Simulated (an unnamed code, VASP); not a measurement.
**One calculation of C3N4, two programs**

```
C N
1.0
     3.45162    0.00000    0.00000
     0.00000    3.45162    0.00000
     0.00000    0.00000    3.45162
C N
3 4
Direct
  0.50000 0.50000 0.00000
  0.00000 0.50000 0.50000
  0.50000 0.00000 0.50000
  0.50000 0.50000 0.50000
  0.50000 0.00000 0.00000
  0.00000 0.50000 0.00000
  0.00000 0.00000 0.50000
```

Change from the starting cell: species swapped into the W3N4 type (Pm-3m, No. 221).

Alike in both runs: functional PBE; k mesh 6 × 6 × 6; occupations gaussian, width 0.1 eV; no spin polarisation.

The unnamed code relaxed the structure, and its values are those at the end. VASP's run is a single point on that final structure, the one shown.

|  | VASP | unnamed code |
| --- | --- | --- |
| version | VASP 6.6.1 | unnamed code |
| potentials or method | VASP PAW PBE potentials, release 64 (C, N) | scalar-relativistic, plane waves, PAW |
| plane-wave cutoff (eV) | 520 | 420 |
| valence electrons in the cell | 32 | 32 |

|  | VASP | unnamed code | unnamed code less VASP |
| --- | --- | --- | --- |
| gap on the k mesh at the Fermi level (eV) | none | none | - |
| pressure (GPa) | -0.2 | -0.2 | +0.05 |

A gap of «none» marks a metal or a gap that the smearing closes.

How long it took:

|  | unnamed code | VASP |
| --- | --- | --- |
| wall time | 5.3 s | not given |
| run on | 1 thread | 1 core |
| processor | Arm Neoverse V2 | Intel Xeon Platinum 8488C (Sapphire Rapids) |
| launch command | `dft run input.yaml --threads 1 --pin off --max-ram 2048MiB --backend cpu --events-out ev --progress --plain --runs-dir out` | `mpirun -np 1 vasp_std > vasp.out` |

Each time is that of a single run on a shared host, so it is rough. The unnamed code's time covers its whole relaxation, of 4 steps. The unnamed code was a development build. These times show the scale of the cost.
